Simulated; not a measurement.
Relaxed sheet of AlPCl2 (a trial structure of the chair type):

```
Al P Cl
1.0
     3.92988    0.00000    0.00000
    -1.96494    3.40338    0.00000
     0.00000    0.00000   33.96000
Al P Cl
1 1 2
Direct
  0.33333 0.66667 0.48328
  0.66667 0.33333 0.46068
  0.33333 0.66667 0.54505
  0.66667 0.33333 0.39968
```

The calculation used an electronic-structure code, DFT PBE+D3(BJ), scalar-relativistic, plane waves, PAW. Settings: cutoff 420 eV, Γ-centred mesh 9×9×1 on the computed 4-atom cell, Gaussian smearing of 0.02 eV; no spin polarisation. The sheet is isolated along c (Coulomb cut-off).

Atoms relax at each strain; stress is positive in compression. Unstrained: gap 1.89 eV, thickness 4.937 Å.

Question: Which strain in the plane gives ΔE (meV/cell) = 79.3, σxx (N/m) = -2.18, σyy (N/m) = -2.18?

Answer: Biaxial strain of +4 %. Stress that grows in proportion gives ΔE = ½σεA, with A = 13.37 Å² unstrained and both stresses added, so ε is about +4.4 %; negative stress means stretching. The gap is then 1.82 eV.

An odd mesh misses points on the zone edge, so a gap read on it can be too wide.

Wall-clock times with 4 atoms in the input, where recorded: PBE+D3(BJ) cell relaxation, 33 s; PBE+D3(BJ) relaxation (5 runs), 51 to 77 s each. They ran on one thread (processor not recorded). The times give a sense of scale, and aren't a controlled comparison. The program was a development build.
